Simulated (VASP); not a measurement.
GaF:

```xyz
2
Lattice="0.0000 2.5770 2.5770 2.5770 0.0000 2.5770 2.5770 2.5770 0.0000" Properties=species:S:1:pos:R:3 pbc="T T T"
Ga    1.2885    1.2885    1.2885
F     0.0000    0.0000    0.0000
```

The cell was built by a generator and needn't be a form met in nature.

* Program: VASP 6.6.1
* Task: relaxation of cell and atoms
* Functional: BEEF-vdW
* Potentials or basis: VASP PAW PBE potentials, release 64 (Ga_d, F)
* Cutoff: 600 eV
* k mesh: 9 × 9 × 9
* Occupations: fermi-dirac, width 0.05 eV
* Spin: no spin polarisation

At the start: pressure 16.6 GPa; volume 17.11 Å³/atom.

**Question.** Where does the relaxation end?

**Answer.** Over 4 steps the energy falls by 277.9 meV/atom and the volume is 24.14 Å³/atom (+41.1 %); space group F-43m (No. 216, to 0.05 Å).

The path:
```
step  energy change (eV)  largest force (eV/Å)  pressure (GPa)  volume (Å³)
   1              0.0000                0.0000           16.65        34.23
   2             -0.5156                0.0000            3.08        43.81
   3             -0.5533                0.0000            0.74        47.11
   4             -0.5558                0.0000            0.05        48.28
```

Final structure:
```xyz
2
Lattice="0.0000 2.8902 2.8902 2.8902 0.0000 2.8902 2.8902 2.8902 0.0000" Properties=species:S:1:pos:R:3 pbc="T T T"
Ga    1.4451    1.4451    1.4451
F     5.7803    2.8902    2.8902
```

Caveat: the volume moved by over 15 % at a fixed basis, so the end points are rough; the PAW data sets were made with another functional, which shifts forces and pressure a little.

The BEEF-vdW cell relaxation behind this (2 atoms in its input) needed 5 min (wall time) on one MPI rank of Intel Xeon Platinum 8259CL (Skylake/Cascade Lake). Launch command: `mpirun -np 1 vasp_std > vasp.out`. The host was shared, so the time is rough.
